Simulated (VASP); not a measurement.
# BN: electric field gradients, by potentials

BN, P6_3mc (no. 186), 4 atoms in the cell.

| Potentials | Vzz of B (V/Å²) | Vzz of N (V/Å²) |
|---|---|---|
| N, B | 0.90 | 4.76 |
| N_GW, B_GW | 0.90 | 4.70 |
| N_h, B_h | 0.88 | 4.71 |

## Input of the first row

INCAR:
```
GGA = PE
PREC = Accurate
ENCUT = 950
EDIFF = 1E-7
LREAL = False
LASPH = True
ALGO = Normal
NELM = 120
LWAVE = False
LCHARG = False
ISMEAR = 0
SIGMA = 0.02
KPAR = 4
LEFG = True
QUAD_EFG = 20.44 40.59
```

KPOINTS:
```
k-points
0
Gamma
  11 11 6
```

POSCAR:
```
BN
1.0
    2.5539396017      0.0000000000      0.0000000000
   -1.2769698009      2.2117765748      0.0000000000
    0.0000000000      0.0000000000      4.2268550000
N B
2 2
Direct
    0.3333333333      0.6666666667      0.1252760000
    0.6666666667      0.3333333333      0.6252760000
    0.3333333333      0.6666666667      0.4997240000
    0.6666666667      0.3333333333      0.9997240000
```

Commands:
```
cat potpaw_PBE.64/N/POTCAR potpaw_PBE.64/B/POTCAR > POTCAR
mpirun -np 4 vasp_std > vasp.out
```

Changes of the last row against the first:
```
- cat potpaw_PBE.64/N/POTCAR potpaw_PBE.64/B/POTCAR > POTCAR
+ cat potpaw_PBE.64/N_h/POTCAR potpaw_PBE.64/B_h/POTCAR > POTCAR
```

VASP 6.6.1 took 6.4 s on 4 cores (Intel Xeon 6975P-C (Granite Rapids)), a shared host.
